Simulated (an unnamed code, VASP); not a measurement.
## Cu (graphene on Cu(111), 2 layers of the sheet) in two plane-wave programs

Wanted: the spread between two codes on one cell, functional and k mesh. The cell is taken from a series of runs on this material, whose earlier steps may have relaxed, scaled, displaced or heated it; both programs get it as it stands.

Calculated with the unnamed code; plane waves, with VASP 6.6.1 beside it; PBE with D3(BJ).

### Step 1. Set-up

The cell holds 32 atoms: 32 Cu. Cell: a = 8.895 Å, b = 4.934 Å, c = 27.896 Å, α = 90.0°, β = 90.0°, γ = 73.9°. 2 layer(s) of graphene at its own lattice constant on a slab of Cu(111) strained in the plane by up to 4.0 % to a common cell of 42 A^2; gaps of 3.25, 3.35 A as starting values, lowest layers held; (so at first; earlier steps may have moved the atoms), displaced by a Gaussian of 0.01 A. Lattice constants are starting values near those of PBE. Vacuum lies along c.

### Step 2. The unnamed code: single point, PBE with D3(BJ)

The unnamed code runs on its default PAW (the set named soft_2) files.

With cell and atoms fixed, the geometry can't cause a difference; cores, projectors, grids and the points listed under the comparison can.

input.yaml reads:

```yaml
crystal:
  lattice:
    - [8.89489, 0.0, 0.0]
    - [1.36845, 4.74043, 0.0]
    - [0.0, 0.0, 27.896]
  atoms:
    - { symbol: Cu, position: [0.66869, 0.66538, 0.26867] }
    - { symbol: Cu, position: [0.74851, 0.87683, 0.34326] }
    - { symbol: Cu, position: [0.83531, 0.58316, 0.41847] }
    - { symbol: Cu, position: [0.66939, 0.6656, 0.49364] }
    - { symbol: Cu, position: [0.41643, 0.54086, 0.26926] }
    - { symbol: Cu, position: [0.49882, 0.74964, 0.34377] }
    - { symbol: Cu, position: [0.58518, 0.45762, 0.41864] }
    - { symbol: Cu, position: [0.41947, 0.5405, 0.49385] }
    - { symbol: Cu, position: [0.6679, 0.16522, 0.26881] }
    - { symbol: Cu, position: [0.74903, 0.37443, 0.34428] }
    - { symbol: Cu, position: [0.83527, 0.08246, 0.41862] }
    - { symbol: Cu, position: [0.66932, 0.16542, 0.4937] }
    - { symbol: Cu, position: [0.16533, 0.41716, 0.26945] }
    - { symbol: Cu, position: [0.2509, 0.6246, 0.34377] }
    - { symbol: Cu, position: [0.33545, 0.33254, 0.41863] }
    - { symbol: Cu, position: [0.16939, 0.41563, 0.49395] }
    - { symbol: Cu, position: [0.4166, 0.04297, 0.26896] }
    - { symbol: Cu, position: [0.49997, 0.24759, 0.34396] }
    - { symbol: Cu, position: [0.58551, 0.95725, 0.41845] }
    - { symbol: Cu, position: [0.41953, 0.0405, 0.49372] }
    - { symbol: Cu, position: [0.91541, 0.29431, 0.26904] }
    - { symbol: Cu, position: [0.99951, 0.50103, 0.34406] }
    - { symbol: Cu, position: [0.08519, 0.20818, 0.41899] }
    - { symbol: Cu, position: [0.91909, 0.29065, 0.49383] }
    - { symbol: Cu, position: [0.16656, 0.91851, 0.26897] }
    - { symbol: Cu, position: [0.24783, 0.12435, 0.34438] }
    - { symbol: Cu, position: [0.33543, 0.83259, 0.41873] }
    - { symbol: Cu, position: [0.16939, 0.91559, 0.49397] }
    - { symbol: Cu, position: [0.91685, 0.79192, 0.26862] }
    - { symbol: Cu, position: [0.00038, 0.00026, 0.34449] }
    - { symbol: Cu, position: [0.08578, 0.70753, 0.41871] }
    - { symbol: Cu, position: [0.91929, 0.79053, 0.49372] }
kpoints:
  mp_grid: { grid: [2, 4, 1] }
hamiltonian:
  xc: pbe
  dispersion: d3bj
scf:
  occupations: { method: fermi_dirac, width: 0.1 }
output:
  forces: true
  eigenvalues: true
  write_density: true
  write_potential: true
  volumetric_format: npy
```

On the command line:

```
dft run input.yaml --threads 6 --pin off --max-ram 102400MiB --backend cuda --events-out ev --progress --plain --runs-dir out
```

Numbers of over 12 decimals in the logs are rounded to 6 here.

What it wrote:

```text
Engine: dft, x86_64-unknown-linux-gnu
Pseudopotentials: kind: paw
Pseudopotential: Cu, paw, valence charge 19, recommended cutoff 420 eV (normal), Cu.paw
Functional definition: PBE
  parameter kappa = 0.804
  parameter beta = 0.066725
  exchange = pbe_x(kappa = kappa, mu = beta*pi^2/3)
  correlation = pbe_c(beta = beta)
device memory: the entry about to start is reckoned to put 24.4 GiB on a device that reports 72.3 GiB free
GPU FFT provider: cuFFT
GPU libraries: cuBLAS 13.8.2, cuFFT 12.4.0, cuSOLVER 12.3.4
Crystal: 32 atoms, lattice volume = 1176.252 Å³
Basis set: ecut = 420 eV, 22997 PW (Γ), exchange–correlation on 120×72×384 points (8 copies of the dense FFT grid, shifted against one another)
Bands: 365, of which v1, the nominal top of the filled ones, is band 304 counted from 1 (303 counted from 0)
Symmetry: 1 space group operations
Space group: P1 (ITA 1), of the structure as read, at distance tolerance 1.1e-4 Å
k-points: 6 of 8 (time reversal used)
Non-local potential: Cu, projectors of the file, l = 0: 3, l = 1: 2, l = 2: 3, l = 3: 1
PAW form: soft (Blöchl's): semilocal exchange-correlation on the pseudo side does not see the compensation charge
PAW one-centre angular grid: Cu, 590 points (default); XC on 64 Gauss nodes
Initial density: superposition of atomic densities (neutral atoms: chi_scale 0, normalization atom), corrected by the library's trained network
Initial wavefunctions: pseudopotential atomic-orbital guess
GPU buffer pool allocated for 414720 grid points (all kernels)
GPU transforms: local potential and band sums: pruned to the plane-wave sphere, on 60×36×192
Functional: x = pbe(κ = 0.804, μ = 0.219515), c = pbe(β = 0.066725)
SCF iter   1: F=—  HF=-212012.377700 eV  |F-HF|=—  |Δ(HF+E_count)|=         —  Δρ=1.98e-3  dr2=4.35e-1  ethr=1.77e-3  ⟨swp⟩=8.0  Hψ=9459  notcnv=0  defer=128
preconditioner: auto → LDOS  [metal: Δε(μ)=0.073 eV  Ē_g=8.484 eV  σ=0.100 eV  W_gap=0.18  n_scr=286 (ndim 8)  ℏωp=20.3 eV  f_vac=0.660  D(μ)=11.60/eV (n_scr^D=32)  β→1.0]
SCF iter   2: F=—  HF=-212012.414326 eV  |F-HF|=—  |Δ(HF+E_count)|=   3.66e-2  Δρ=3.21e-3  dr2=1.65e-1  ethr=7.16e-5  ⟨swp⟩=2.2  Hψ=3662  notcnv=0  defer=244
SCF iter   3: F=—  HF=-212012.389481 eV  |F-HF|=—  |Δ(HF+E_count)|=   2.48e-2  Δρ=8.82e-4  dr2=8.01e-3  ethr=2.71e-5  ⟨swp⟩=2.0  Hψ=3011  notcnv=0  defer=244
SCF iter   4: F=—  HF=-212012.396902 eV  |F-HF|=—  |Δ(HF+E_count)|=   7.42e-3  Δρ=1.12e-3  dr2=1.32e-2  ethr=1.32e-6  ⟨swp⟩=3.0  Hψ=4622  notcnv=0  defer=244
SCF iter   5: F=—  HF=-212012.399701 eV  |F-HF|=—  |Δ(HF+E_count)|=   2.80e-3  Δρ=2.13e-4  dr2=3.69e-4  ethr=1.32e-6  ⟨swp⟩=2.3  Hψ=3157  notcnv=0  defer=244
SCF iter   6: F=—  HF=-212012.381784 eV  |F-HF|=—  |Δ(HF+E_count)|=   1.79e-2  Δρ=1.44e-4  dr2=1.36e-4  ethr=6.07e-8  ⟨swp⟩=2.8  Hψ=3273  notcnv=0  defer=244
SCF iter   7: F=—  HF=-212012.381761 eV  |F-HF|=—  |Δ(HF+E_count)|=   2.36e-5  Δρ=3.39e-5  dr2=6.90e-6  ethr=2.24e-8  ⟨swp⟩=2.0  Hψ=2945  notcnv=0  defer=244
SCF iter   8: F=—  HF=-212012.389099 eV  |F-HF|=—  |Δ(HF+E_count)|=   7.34e-3  Δρ=2.41e-5  dr2=4.29e-6  ethr=1.14e-9  ⟨swp⟩=3.2  Hψ=3816  notcnv=0  defer=239
SCF iter   9: F=—  HF=-212012.389103 eV  |F-HF|=—  |Δ(HF+E_count)|=   4.07e-6  Δρ=7.99e-6  dr2=5.15e-7  ethr=7.06e-10  ⟨swp⟩=2.2  Hψ=2861  notcnv=0  defer=239
SCF iter  10: F=-212012.389103 eV  HF=-212012.389103 eV  |F-HF|=1.33e-7  |Δ(HF+E_count)|=   6.85e-8  Δρ=1.84e-6  dr2=4.31e-8  ethr=1.64e-11  ⟨swp⟩=24.8  Hψ=24047  notcnv=0
SCF 1 converged in 10 iterations: F = -212012.389103 eV  dr2 = 4.31e-8
  Residual-converged pass: ⟨swp⟩=1.0  Hψ=2214  notcnv=0  max |occ|·‖R‖ = 7.0e-9 eV (tolerance 1.0e-8 eV)  dr2=4.31e-8  dr2_onsite=9.96e-9  max |Δocc| = 3.8e-12
  greatest PAW one-centre occupation: 1.000 electrons in one spin orbital (limit 2), on the Cu atom at site 16 (counted from 0), in its partial waves of l = 0
[...]
k-point 2: bands = [... 300 lower, 1.2568, 1.2584, 1.6416, 1.6450, 2.6014, 2.6097, 2.8699, 2.8737, ... 57 higher]
  k-point 5: bands = [... 300 lower, 1.2589, 1.2591, 1.6436, 1.6460, 2.6053, 2.6078, 2.8675, 2.8740, ... 57 higher]
```

It took 4.6 s on 1 × NVIDIA H100 80GB HBM3 with 6 threads of AMD EPYC 7R13 (Zen 3), shared host; peak memory 1.3 GiB.

### Step 3. VASP: single point, PBE with D3(BJ)

The same cell, functional, mesh and smearing now go to VASP, with its own data sets.

Lines of VASP's logs that name or quote its potential files are left out.

INCAR reads:

```
SYSTEM = Cu
PREC = Accurate
ENCUT = 520
EDIFF = 1E-06
NELM = 120
ISMEAR = -1
SIGMA = 0.1
LREAL = Auto
ALGO = Normal
GGA = PE
IVDW = 12
NBANDS = 204
LASPH = .TRUE.
LORBIT = 11
LWAVE = .FALSE.
LCHARG = .FALSE.
ISIF = 2
GGA_COMPAT = .FALSE.
KPAR = 4
```

POSCAR reads:

```
Cu
1.0
    8.8948900000      0.0000000000      0.0000000000
    1.3684500000      4.7404300000      0.0000000000
    0.0000000000      0.0000000000     27.8960000000
Cu
32
Direct
    0.6686900000      0.6653800000      0.2686700000
    0.7485100000      0.8768300000      0.3432600000
    0.8353100000      0.5831600000      0.4184700000
    0.6693900000      0.6656000000      0.4936400000
    0.4164300000      0.5408600000      0.2692600000
    0.4988200000      0.7496400000      0.3437700000
    0.5851800000      0.4576200000      0.4186400000
    0.4194700000      0.5405000000      0.4938500000
    0.6679000000      0.1652200000      0.2688100000
    0.7490300000      0.3744300000      0.3442800000
    0.8352700000      0.0824600000      0.4186200000
    0.6693200000      0.1654200000      0.4937000000
    0.1653300000      0.4171600000      0.2694500000
    0.2509000000      0.6246000000      0.3437700000
    0.3354500000      0.3325400000      0.4186300000
    0.1693900000      0.4156300000      0.4939500000
    0.4166000000      0.0429700000      0.2689600000
    0.4999700000      0.2475900000      0.3439600000
    0.5855100000      0.9572500000      0.4184500000
    0.4195300000      0.0405000000      0.4937200000
    0.9154100000      0.2943100000      0.2690400000
    0.9995100000      0.5010300000      0.3440600000
    0.0851900000      0.2081800000      0.4189900000
    0.9190900000      0.2906500000      0.4938300000
    0.1665600000      0.9185100000      0.2689700000
    0.2478300000      0.1243500000      0.3443800000
    0.3354300000      0.8325900000      0.4187300000
    0.1693900000      0.9155900000      0.4939700000
    0.9168500000      0.7919200000      0.2686200000
    0.0003800000      0.0002600000      0.3444900000
    0.0857800000      0.7075300000      0.4187100000
    0.9192900000      0.7905300000      0.4937200000
```

KPOINTS reads:

```
Automatic mesh
0
Gamma
2 4 1
0 0 0
```

The projector-augmented-wave data sets are Cu (PBE family, release 64).

On the command line:

```
mpirun -np 4 vasp_std
```

What it wrote:

```text
[banner, memory and clock lines left out]
running    4 mpi-ranks, on    1 nodes
[...]
LDA part: xc-table for (Slater+PW92), standard interpolation
|                                                                             |
|           W    W    AA    RRRRR   N    N  II  N    N   GGGG   !!!           |
|           W    W   A  A   R    R  NN   N  II  NN   N  G    G  !!!           |
|           W    W  A    A  R    R  N N  N  II  N N  N  G       !!!           |
|           W WW W  AAAAAA  RRRRR   N  N N  II  N  N N  G  GGG   !            |
|           WW  WW  A    A  R   R   N   NN  II  N   NN  G    G                |
|           W    W  A    A  R    R  N    N  II  N    N   GGGG   !!!           |
|                                                                             |
|     Your reciprocal lattice and k-lattice belong to different lattice       |
|     classes:                                                                |
|                                                                             |
|        The reciprocal lattice is base centered orthorhombic,                |
|        whereas your k-lattice is simple monoclinic.                         |
|                                                                             |
|     Results are often still useful ...                                      |
|                                                                             |

 POSCAR, INCAR and KPOINTS ok, starting setup
[...]
entering main loop
       N       E                     dE             d eps       ncg     rms          rms(c)
DAV:   1     0.336882195477E+04    0.33688E+04   -0.14935E+05  2448   0.208E+03
DAV:   2     0.327522510099E+03   -0.30413E+04   -0.29515E+04  2448   0.467E+02
DAV:   3    -0.110339629649E+03   -0.43786E+03   -0.41156E+03  2516   0.229E+02
DAV:   4    -0.137792799810E+03   -0.27453E+02   -0.26267E+02  2664   0.761E+01
[...]
DAV:  30    -0.111432820091E+03   -0.17879E-05   -0.88303E-08  1388   0.232E-03    0.367E-04
DAV:  31    -0.111432822015E+03   -0.19236E-05   -0.70898E-08  1396   0.202E-03    0.270E-04
DAV:  32    -0.111432822932E+03   -0.91743E-06   -0.40358E-08  1420   0.115E-03
   1 F= -.12618683E+03 E0= -.12600849E+03  d E =-.356679E+00
```

Hardware: 4 MPI ranks of Intel Xeon Platinum 8488C (Sapphire Rapids), shared host.

OUTCAR, selected parts (step 3):

```text
 Edisp (eV)  -14.75401

  Total      11.10694    11.35195     1.52908     0.97859     0.03710     0.12418
  in kB      15.12881    15.46253     2.08276     1.33294     0.05053     0.16914
  external pressure =       10.89 kB  Pullay stress =        0.00 kB

 POSITION                                       TOTAL-FORCE (eV/Angst)
 -----------------------------------------------------------------------------------
      6.85846      3.15419      7.49482        -0.202473      0.046794     -0.041338
      7.85781      4.15655      9.57558         0.089204     -0.128025      0.165932
      8.22802      2.76443     11.67364        -0.000943     -0.000364     -0.039229
      6.86499      3.15523     13.77058        -0.002976     -0.002310      0.044768
      4.44424      2.56391      7.51128         0.057722      0.042944     -0.114268
      5.46279      3.55362      9.58981         0.067943     -0.021861      0.064973
      5.83134      2.16932     11.67838        -0.000413      0.000891     -0.039670
      4.47079      2.56220     13.77644        -0.007403      0.002210      0.039154
      6.16699      0.78321      7.49872        -0.090089      0.079744     -0.079844
      7.17493      1.77496      9.60403         0.054667      0.057674     -0.001877
      7.54248      0.39090     11.67782         0.002005      0.001704     -0.035972
      6.17990      0.78416     13.77226        -0.000306      0.004124      0.043823
      2.04145      1.97752      7.51658         0.079784      0.016829     -0.100508
      3.08646      2.96087      9.58981        -0.110873     -0.042729      0.111972
[...]
-----------------------------------------------------------------------------------
    total drift:                                0.000132     -0.000625      0.003553

  FREE ENERGIE OF THE ION-ELECTRON SYSTEM (eV)
  ---------------------------------------------------
  free  energy   TOTEN  =      -126.1868288839 eV

  energy  without entropy=     -125.8301498101  energy(sigma->0) =     -126.00848935

[... 3 further parts left out ...]
[key lines of the parts left out:]
E-fermi :  -0.8121
```

Dispersion corrections of this kind ignore metallic screening and tend to overbind metals.

### Step 4. Comparison

Known differences besides the potentials themselves: the data sets hold 608 valence electrons in the unnamed code (on its default PAW (the set named soft_2) files) and 352 in VASP; the cutoff is 420 eV in the unnamed code and 520 eV in VASP (PREC = Accurate, projectors in real space). Total energies have different zeros and are not compared.

Forces on 9 of the 32 atoms, those with the largest forces and the largest differences (eV/Å; atoms numbered as in POSCAR):

```
atom         unnamed x, y, z            VASP x, y, z
 Cu1   -0.202, 0.047, -0.026   -0.202, 0.047, -0.041
 Cu2    0.090, -0.128, 0.170    0.089, -0.128, 0.166
 Cu5    0.058, 0.042, -0.097    0.058, 0.043, -0.114
 Cu9   -0.090, 0.080, -0.064   -0.090, 0.080, -0.080
Cu13    0.080, 0.017, -0.083    0.080, 0.017, -0.101
Cu14   -0.110, -0.043, 0.116   -0.111, -0.043, 0.112
Cu21   0.074, -0.132, -0.015   0.073, -0.133, -0.031
Cu25  -0.041, -0.046, -0.027  -0.041, -0.046, -0.044
Cu26     0.168, 0.047, 0.010     0.167, 0.046, 0.009
```

The forces differ by 6.6 meV/Å r.m.s., which is 11.3 % of the r.m.s. force of 0.058 eV/Å (both taken over all components). Where the cell holds vacuum, a pressure given here is an average over it and none of the material.

### Step 5. Summary of results

```json
{"r.m.s. force difference (single point, PBE with D3(BJ))": "6.6 meV/Å"}
```

In words: The r.m.s. force difference is 6.6 meV/Å (single point, PBE with D3(BJ)), within the 12 meV/Å picked in this series as the mark of a large difference. The data sets hold unlike numbers of valence electrons (608 in the unnamed code and 352 in VASP), so part of the differences may come from the potentials. How closely two codes agree says nothing of how well the functional describes the real material.

[Lines on the potential files, build, host, timing and source positions are cut from VASP's logs without a mark.]

[Logs are printed without paths, hosts, clocks, repeated set-up lines and the standing remarks that a program may print on its own settings, such as how far it seeks lower states.]

[Hosts, paths, dates, database ids (printed as entryN), source tags and the programs' standing remarks are cut or masked in the printed files.]

[VASP runs that did not converge can be left out without a line of their own.]
